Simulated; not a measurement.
**Mo₂S₃ and its competing phases**

Level of theory: DFT PBE, scalar-relativistic, plane waves, PAW. All cells share a 420 eV cutoff and Γ-centred k meshes spaced at most about 0.3 Å⁻¹ (about 0.25 or finer for metals, 2π included). No spin polarisation.

Formation energies are uncorrected and refer to the elements' standard structures at the same level.

All energies are static (0 K, no zero-point motion). No dispersion correction is applied, so the spacing and binding between layers, chains or molecules are poorly described (Mo2S3 P6_3/mmc, MoS2 P6_3/mmc). The reference form of S is held partly by dispersion forces, which this level lacks.

The competitors are the elements and 4 reference phases of this chemical system (from databases or known types: Mo2S3, Mo3S4, MoS, MoS2), relaxed at the same level; some compounds that the Crystallography Open Database lists (Mo15S19) aren't among them, so the margin is a lower bound.

The candidate was reached from: ordered vacancies on the cation sites of nickel arsenide.

```cif
data_structure
_symmetry_space_group_name_H-M 'P6_3/mmc'
_symmetry_Int_Tables_number 194
_cell_length_a 3.1808
_cell_length_b 3.1808
_cell_length_c 21.4356
_cell_angle_alpha 90.000
_cell_angle_beta 90.000
_cell_angle_gamma 120.000
_cell_volume 187.82
loop_
_atom_site_label
_atom_site_type_symbol
_atom_site_symmetry_multiplicity
_atom_site_Wyckoff_symbol
_atom_site_fract_x
_atom_site_fract_y
_atom_site_fract_z
_atom_site_occupancy
Mo1 Mo 4 e 0.00000 0.00000 0.82992 1
S1 S 4 f 0.33333 0.66667 0.90247 1
S2 S 2 c 0.33333 0.66667 0.25000 1
```

Question: Into what would it decompose?

Answer: Its formation energy is -0.538 eV/atom. The lowest competing mixture at this composition is this:

```tsv
phase	space group	source	share of atoms	ΔE_f (eV/atom)
Mo	-	element	0.1000	0.000
MoS2	P6_3/mmc (No. 194)	Materials Project	0.9000	-0.893
```

The mixture lies at -0.804 eV/atom, and the candidate lies at least 0.27 eV/atom above it. The candidate matches no cell in the subsets of the Crystallography Open Database and the Materials Project at hand. The margin is far too high for a likely synthesis. The Crystallography Open Database lists this formula in another space group (No. 11).
